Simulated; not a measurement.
Level of theory: DFT PBE, scalar-relativistic, plane waves, PAW. All cells share a 420 eV cutoff and Γ-centred k meshes spaced at most about 0.3 Å⁻¹ (about 0.25 or finer for metals, 2π included). No spin polarisation.

Temperature and zero-point effects are left out.

Compare these two cells of TiW2N3, each relaxed at this level.

A.

```yaml
crystal:
  lattice:
    - [4.97442, 0.00000, 0.00000]
    - [-2.48721, 4.30797, 0.00000]
    - [0.00000, 0.00000, 2.81436]
  atoms:
    - { symbol: Ti, position: [0.00000, 0.00000, 0.50000] }
    - { symbol: W, position: [0.66667, 0.33333, 0.50000] }
    - { symbol: W, position: [0.33333, 0.66667, 0.50000] }
    - { symbol: N, position: [0.66758, 0.00000, 0.00000] }
    - { symbol: N, position: [0.33242, 0.33242, 0.00000] }
    - { symbol: N, position: [0.00000, 0.66758, 0.00000] }
```

B.

```yaml
crystal:
  lattice:
    - [2.87870, 0.00000, 0.00000]
    - [-1.43935, 2.49303, 0.00000]
    - [0.00000, 0.00000, 8.47278]
  atoms:
    - { symbol: Ti, position: [0.00000, 0.00000, 0.50000] }
    - { symbol: W, position: [0.00000, 0.00000, 0.16952] }
    - { symbol: W, position: [0.00000, 0.00000, 0.83048] }
    - { symbol: N, position: [0.66667, 0.33333, 0.00000] }
    - { symbol: N, position: [0.66667, 0.33333, 0.32946] }
    - { symbol: N, position: [0.66667, 0.33333, 0.67054] }
```

Question: Which arrangement of the elements on these sites is preferred, and by what margin?

Answer: A is lower, by 61 meV/atom. The two share one framework of sites and differ in which element sits where. A has Ti and W ordered on tungsten carbide sites, space group P-62m (No. 189), 10.1 Å³/atom and no gap on its mesh; B has Ti and W ordered on tungsten carbide sites, space group P-6m2 (No. 187), 10.1 Å³/atom and no gap. Counting N atoms around Ti and W (those within 1.25 times the shortest such distance or 1.15 times the sum of covalent radii), A and B both have Ti 6, W 6. In A, around Ti lie 6 N at 2.17 Å, 2 Ti at 2.81 Å and 6 W at 2.87 Å; around W lie 6 N at 2.18 Å, 5 W at 2.81–2.87 Å and 3 Ti at 2.87 Å; N is surrounded by 2 Ti at 2.17 Å and 4 W at 2.18 Å. In B, around Ti lie 6 N at 2.20 Å, 2 W at 2.80 Å and 6 Ti at 2.88 Å; W is surrounded by 6 N at 2.14–2.20 Å, 1 Ti at 2.80 Å and 7 W at 2.87–2.88 Å; N on a site of symmetry -6m2 is surrounded by 6 W at 2.20 Å; 1 more site not described. Both come from invented guesses.

These runs have no spin–orbit coupling, which can matter for W. Cells relaxed within their symmetry can be saddle points.
